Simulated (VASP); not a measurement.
A run of VASP 6.6.1 is set up as follows.

File INCAR:

```
ALGO = Normal
EDIFF = 1E-6
EDIFFG = -0.01
ENCUT = 520
GGA = PE
IBRION = 2
ISIF = 3
ISMEAR = 1
KPAR = 4
LASPH = True
LATTICE_CONSTRAINTS = .FALSE. .FALSE. .TRUE.
LCHARG = False
LREAL = False
LWAVE = False
NELM = 120
NSW = 90
PREC = Accurate
SIGMA = 0.1
```

KPOINTS

```
k-points
0
Gamma
  19 19 2
```

The input POSCAR:

```
Re
1.0
    2.7757631600      0.0000000000      0.0000000000
   -1.3878815800      2.4038813900      0.0000000000
    0.0000000000      0.0000000000     40.2787371200
Re
18
Direct
    0.0000000000      0.0000000000      0.0000000000
    0.3333330000      0.6666670000      0.0555555600
    0.0000000000      0.0000000000      0.1111111100
    0.3333330000      0.6666670000      0.1666666700
    0.0000000000      0.0000000000      0.2222222200
    0.3333330000      0.6666670000      0.2777777800
    0.6666670000      0.3333330000      0.3333333300
    0.0000000000      0.0000000000      0.3888888900
    0.6666670000      0.3333330000      0.4444444400
    0.0000000000      0.0000000000      0.5000000000
    0.6666670000      0.3333330000      0.5555555600
    0.0000000000      0.0000000000      0.6111111100
    0.3333330000      0.6666670000      0.6666666700
    0.6666670000      0.3333330000      0.7222222200
    0.3333330000      0.6666670000      0.7777777800
    0.6666670000      0.3333330000      0.8333333300
    0.3333330000      0.6666670000      0.8888888900
    0.6666670000      0.3333330000      0.9444444400
```

Potentials or basis: VASP PAW PBE potentials, release 64 (Re).

Run with:

```sh
$ cat potpaw_PBE.64/Re/POTCAR > POTCAR
$ mpirun -np 4 vasp_std > vasp.out
```

Question: What does it give for the relaxed volume?

Answer: 14.95 Å³/atom.

Question: Estimate the relaxed cell.

Answer: a = 2.776 Å, b = 2.776 Å, c = 40.328 Å, α = 90.00°, β = 90.00°, γ = 120.00°.

Question: What does it give for the space group after relaxing (to 0.05 Å)?

Answer: R-3m (No. 166).

Stress tensor (GPa, compression positive):
```
-0.54  0.00  0.00
 0.00 -0.54  0.00
 0.00  0.00  0.00
```

Caveat: the bands computed are all filled at some k points, so no gap is given. Spin-orbit coupling is left out, which matters for the levels of Re.

The PBE cell relaxation behind this (18 atoms in its input) took 96 min (wall time) on 4 MPI ranks of Intel Xeon Platinum 8488C (Sapphire Rapids). The host was shared, so the time is rough.
